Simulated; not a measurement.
## Structures of Pt₂Cl: which is lowest?

Plane-wave DFT with scalar-relativistic PAW potentials, cutoff 420 eV, Γ-centred meshes chosen by cell and gap, Gaussian smearing with energies taken to zero width. Every cell was relaxed (cell and atoms) in a run of its own, within the symmetry of its start. Functional: PBE.

Relaxed structures (starts from databases or built by putting these elements on another compound's sites):
A. P-62m, 9 atoms in the computed cell, a = 8.168 Å, c = 2.865 Å; sites (symmetry × multiplicity) Pt m2m × 3 + m2m × 3, Cl -6.. × 2 + -62m × 1; start: built
B. I4/mmm, 3 atoms in the computed cell, a = 3.281 Å, c = 10.546 Å; sites (symmetry × multiplicity) Pt 4mm × 4, Cl 4/mmm × 2; start: built
C. P6/mmm, 3 atoms in the computed cell, a = 4.629 Å, c = 2.804 Å; sites (symmetry × multiplicity) Pt -6m2 × 2, Cl 6/mmm × 1; start: built

Problem. Rank them by energy. Could pressure change the order?

Solution.
| structure | group | E − E(lowest) (meV/atom) | V (Å³/atom) | gap on mesh (eV) |
| --- | --- | --- | --- | --- |
| A | P-62m | 0.0 | 18.39 | 0.00 |
| B | I4/mmm | 47 | 18.92 | 0.00 |
| C | P6/mmm | 219 | 17.34 | 0.00 |

A is lowest, 47 meV/atom under B. C is denser by 1.05 Å³/atom, so pressure favours it: ΔE/ΔV, with ΔE in eV and 1 eV/Å³ = 160.2 GPa, gives about 33 GPa for equal enthalpy if both cells were rigid; at such pressures compression changes ΔV much, so this is a scale only. Other structures may lie lower than all of these, and vibrations aren't counted.

Spin-orbit coupling is left out, which matters for the bands of heavy elements. Spin polarisation was left out, and a magnetic state may lie lower.

Cost: 3 timed runs behind this (PBE cell relaxation; inputs of 3 to 9 atoms) took 31 s to 5.6 min of wall time each, on one thread of Arm Neoverse V2. Launch command: `dft run input.yaml --threads 1 --pin off --max-ram 2560MiB --backend cpu --events-out ev --progress --plain --runs-dir out`. The hosts were shared with other jobs. The program was a development build.
